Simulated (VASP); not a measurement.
Wanted: the native input for a VASP 6.6.1 run.

| Item | Value |
| --- | --- |
| Task | single point |
| Functional | PBE |
| Dispersion | D3(BJ) |
| Potentials or basis | VASP PAW PBE potentials, release 64 (Ga_d, P) |
| Cutoff | 520 eV |
| k mesh | 9 × 9 × 1 |
| Occupations | gaussian, width 0.05 eV |
| Spin | no spin polarisation |
| Dipole correction | yes |
| Further INCAR settings | ALGO = Fast; EDIFF = 1e-06; NBANDS = 26 |

The structure of GaP lies in POSCAR:

```
GaP
1.0
    3.8810979809      0.0000000000      0.0000000000
   -1.9405489905      3.3611294461      0.0000000000
    0.0000000000      0.0000000000     18.2908084212
Ga P
2 2
Direct
    0.3333333333      0.6666666667      0.2676428563
    1.3333333333      0.6666666667      0.5139635277
    0.6666666667      0.3333333333      0.2460252109
    1.0000000000      1.0000000000      0.4923458823
```

The cell was built by a generator and needn't be a form met in nature.

The cell isn't the ideal one: upper layer slid by (4/6, 2/6) of the cell.

The input as run:

INCAR

```
SYSTEM = GaP
ALGO = Fast ; DIPOL = 0.5 0.5 0.380
EDIFF = 1E-6 ; ENCUT = 520
GGA = PE ; IDIPOL = 3
ISIF = 2 ; ISMEAR = 0
IVDW = 12 ; LASPH = .TRUE.
LCHARG = .FALSE. ; LDIPOL = .TRUE.
LREAL = .FALSE. ; LWAVE = .FALSE.
NBANDS = 26 ; NELM = 60
PREC = Accurate ; SIGMA = 0.05
```

KPOINTS

```
k-points
0
G
  9 9 1
  0 0 0
```

Potentials or basis: VASP PAW PBE potentials, release 64 (Ga_d, P).

Command:

```sh
$ cat potpaw_PBE.64/Ga_d/POTCAR potpaw_PBE.64/P/POTCAR > POTCAR
$ mpirun -np 1 vasp_std > vasp.out
```

Results of the run:

* Largest force: 0.080 eV/Å
* Band gap on the k mesh: 1.02 eV, indirect (least direct gap 1.29 eV)
* Dispersion energy per atom: -0.165 eV

It took 4.2 min on 1 thread of Intel(R) Xeon(R) Platinum 8375C CPU @ 2.90GHz (Ice Lake), with other jobs on the host, peak memory 0.37 GiB.
